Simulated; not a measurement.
## Ir₄Pt under compression: one row to predict

It was reached by relaxing an invented guess, and it needn't be the stable form of this composition.

All numbers below come from DFT PBE, scalar-relativistic, plane waves, PAW. Cutoff 420 eV, Γ-centred 12×12×4 mesh (5-atom cell), Gaussian smearing of 0.10 eV, no spin polarisation.

```
CELL_PARAMETERS angstrom
2.75648 0.00000 0.00000
-1.37824 2.38718 0.00000
0.00000 0.00000 11.20404
ATOMIC_POSITIONS crystal
Ir 0.33333 0.66667 0.79576
Ir 0.33333 0.66667 0.39980
Ir 0.66667 0.33333 0.20424
Ir 0.66667 0.33333 0.60020
Pt 0.00000 0.00000 0.00000
```

The cell was set to several volumes, with shape and atoms relaxed at each where symmetry leaves them free. Pressure is positive in compression, and energies count from the lowest row. No row has a gap on its mesh.

```
row  V (Å³/atom)  P (GPa)  ΔE (meV/atom)
  1       12.976    57.37          277.5
  2       13.418        ?              ?
  3       13.860    23.45           60.4
  4       14.303    10.64           14.1
  5       14.745     0.00            0.0
  6       15.187    -8.81           12.7
  7       15.630   -16.07           47.6
  8       16.220   -23.73          121.8
```

Question: Find B = −V·ΔP/ΔV from rows 4 and 6 and from rows 1 and 3, and from the two its slope B′ and its value B0 at zero pressure.

Answer: Rows 4 and 6 give −(14.303 + 15.187)/2 × (-8.81 − (10.64))/(15.187 − 14.303) = 324.4 GPa at a mean pressure of 0.92 GPa. Rows 1 and 3 give −(12.976 + 13.860)/2 × (23.45 − (57.37))/(13.860 − 12.976) = 514.9 GPa at a mean pressure of 40.41 GPa. So B′ = (514.9 − 324.4)/(40.41 − (0.92)) = 4.82 and B0 = 324.4 − 4.82 × (0.92) = 320.0 GPa. A third-order Birch–Murnaghan fit to all the energies gives B0 = 321.8 GPa and B′ = 5.2.

Question: Estimate the pressure and energy of row 2.

Answer: From row 5, V0 = 14.745 × (1 + (0.00)/320.0) = 14.745 Å³/atom. Murnaghan's form P = (B0/B′)·[(V0/V)^B′ − 1] gives (320.0/4.82) × [(14.745/13.418)^4.82 − 1] = 38.21 GPa; the computed pressure is 38.86 GPa, so the estimate is off by -0.65 GPa. The work of compression from row 3, with the mean of the two pressures, gives ΔE = 60.4 + (38.21 + 23.45)/2 × (13.860 − 13.418)/160.2 × 1000 = 145.5 meV/atom (1 eV/Å³ = 160.2 GPa); the computed value is 145.6 meV/atom.

These runs have no spin–orbit coupling, which can matter for Ir and Pt. All volumes keep the k mesh of the relaxed cell. A later test with randomly moved atoms came back to the same energy, though modes that don't fit the test's cell weren't probed.

Wall-clock times with 5 atoms in the input, where recorded: PBE fixed-volume relaxation (7 runs), 31 to 37 s each; PBE cell relaxation (2 runs), 44 to 52 s each. They ran on one thread of Intel Xeon Platinum 8488C (Sapphire Rapids). Launch command: `dft run input.yaml --threads 1 --pin off --max-ram 2560MiB --backend cpu --events-out ev --progress --plain --runs-dir out`. Each time covers all that its run computed. The hosts were shared, and the program was a development build.
